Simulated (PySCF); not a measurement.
The system is F4C, in a box.

```xyz
5
Lattice="12.0000 0.0000 0.0000 0.0000 11.0000 0.0000 0.0000 0.0000 11.0000" Properties=species:S:1:pos:R:3 pbc="T T T"
F     4.9753    5.3776    6.4790
C     5.8677    5.2592    5.5252
F     7.0354    4.8355    5.9372
F     5.4287    4.5507    4.5887
F     6.0593    6.5202    5.0593
```

The cell isn't the ideal one: atoms moved at random, drawn with an rms of 0.05 Å.

Base run:

- Program: PySCF 2.14.0
- Functional: N12
- Potentials or basis: 6-31g* (all-electron)
- k mesh: 1 × 1 × 1
- Occupations: fixed
- Spin: no spin polarisation

Its results: gap between the frontier levels 12.93 eV.

Task: After a change of settings the same cell gave: gap between the frontier levels 21.82 eV. Which change was it?
A. functional from N12 to BP86; dispersion from none to D4
B. functional from N12 to PBE
C. functional from N12 to wB97X
D. functional from N12 to PBEsol; dispersion from none to D4

Result: C.

Caveats: this is a molecule in a periodic box at the Γ point, so its band gap is the HOMO-LUMO gap; the basis of atomic orbitals isn't converged, which shifts pressures, moduli and gaps.

Timing: 5 timed runs behind this (inputs of 5 atoms) took 9.5 to 56 s of wall time each (median 10 s), on 2 threads of Intel Xeon at 2.7 GHz. The hosts were shared with other jobs, which can slow a run.
